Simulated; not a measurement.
A crystal relaxed with r2SCAN in a PAW code has space group R3m:H (No. 160) and a = 3.158 Å, c = 30.948 Å.

| atom | site | x | y | z |
| --- | --- | --- | --- | --- |
| Xx | 3a | 0.0000 | 0.0000 | 0.0000 |
| Ga | 3a | 0.6667 | 0.3333 | 0.0824 |
| Ga | 3a | 0.3333 | 0.6667 | 0.1667 |
| Ga | 3a | 0.0000 | 0.0000 | 0.2508 |
| N | 3a | 0.6667 | 0.3333 | 0.0191 |
| N | 3a | 0.3333 | 0.6667 | 0.1038 |
| N | 3a | 0.0000 | 0.0000 | 0.1880 |
| N | 3a | 0.6667 | 0.3333 | 0.2725 |

With r2SCAN the gap is 2.62 eV and direct, at Γ. HSE06 gives a direct gap of 3.44 eV at Γ. PBE gives a direct gap of 2.17 eV at Γ. Meshes: r2SCAN 10×10×10, HSE06 6×6×6, PBE 10×10×10.

Problem. Which element is Xx?
A. Al
B. In
C. Tl
D. B

Solution. A. Xx is Al: AlGa3N4 as one 8-atom ordering (R3m) on the zincblende lattice. Al is surrounded by 4 N at 1.88–1.92 Å; Ga is surrounded by 4 N at 1.94–1.96 Å; Ga is surrounded by 4 N at 1.94–1.95 Å; N is surrounded by 3 Al at 1.92 Å and 1 Ga at 1.96 Å; N is surrounded by 4 Ga at 1.94–1.95 Å; N is surrounded by 1 Al at 1.88 Å and 3 Ga at 1.94 Å.

All values are calculated for a non-magnetic cell, which may be hypothetical.

Cost: 5 timed runs behind this (inputs of 8 atoms) needed 18 s to 2.9 min of wall time each (median 88 s), on 2 threads of AMD EPYC 7R13 (Zen 3), plus one NVIDIA H100 GPU for one of the runs. The hosts were shared with other jobs. The program was a development build.
